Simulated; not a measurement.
GaF₃: from a trial structure to a relaxed crystal

The calculation used DFT PBE, scalar-relativistic, plane waves, PAW. Cutoff 420 eV, Γ-centred k mesh, Gaussian smearing, no spin polarisation in the final step.

The start puts GaF₃ on the anti-Li3N structure type (P6/mmm, No. 191), with Ga in place of N, F in place of Li, at a guessed volume.

```
Ga F
1.0
     3.71519    0.00000    0.00000
    -1.85759    3.21745    0.00000
     0.00000    0.00000    3.92100
Ga F
1 3
Direct
  0.00000 0.00000 0.00000
  0.00000 0.00000 0.50000
  0.33333 0.66667 0.00000
  0.66667 0.33333 0.00000
```

Steps on the 12×12×8 mesh (4 atoms). 5 of 8 steps are shown, and the free energy counts from the last. Trial steps that were taken back and renewals of the plane-wave basis can be among the rows.

```csv
step,ΔF (meV/atom),V (Å³/atom),P (GPa)
1,16.5,11.72,-1.96
2,5.9,11.62,-1.13
3,-0.4,11.46,0.43
6,0.0,11.50,-0.12
8,0.0,11.49,-0.01
```

A final relaxation ran on a 12×12×8 mesh. The relaxed crystal, P6/mmm (No. 191):

Space group P6/mmm (No. 191). a = 3.750 Å, b = 3.750 Å, c = 3.774 Å, α = 90.00°, β = 90.00°, γ = 120.00°
| atom | site | symmetry | x | y | z |
| --- | --- | --- | --- | --- | --- |
| Ga | 1a | 6/mmm | 0.0000 | 0.0000 | 0.0000 |
| F | 1b | 6/mmm | 0.0000 | 0.0000 | 0.5000 |
| F | 2c | -6m2 | 0.3333 | 0.6667 | 0.0000 |

```json
{
 "Volume per atom": "11.49 Å³",
 "Density": "4.58 g/cm³",
 "Energy over the elements": "-2.193 eV/atom",
 "Gap on the 12×12×8 mesh": "1.79 eV"
}
```

The zero of energy is the elements' standard structures at the same level (F₂ as a molecule); no fitted shifts are applied.

The final run used a 12×12×8 mesh on its 4-atom cell and 0.02 eV smearing.

A later test with randomly moved atoms lowered the energy by 347 meV/atom on a coarse mesh, so it isn't stable against such moves and is likely a saddle point held by symmetry.

Cost: 5 runs of about 12 core-minutes in all, on Intel Xeon 6975P-C (Granite Rapids) (shared hosts).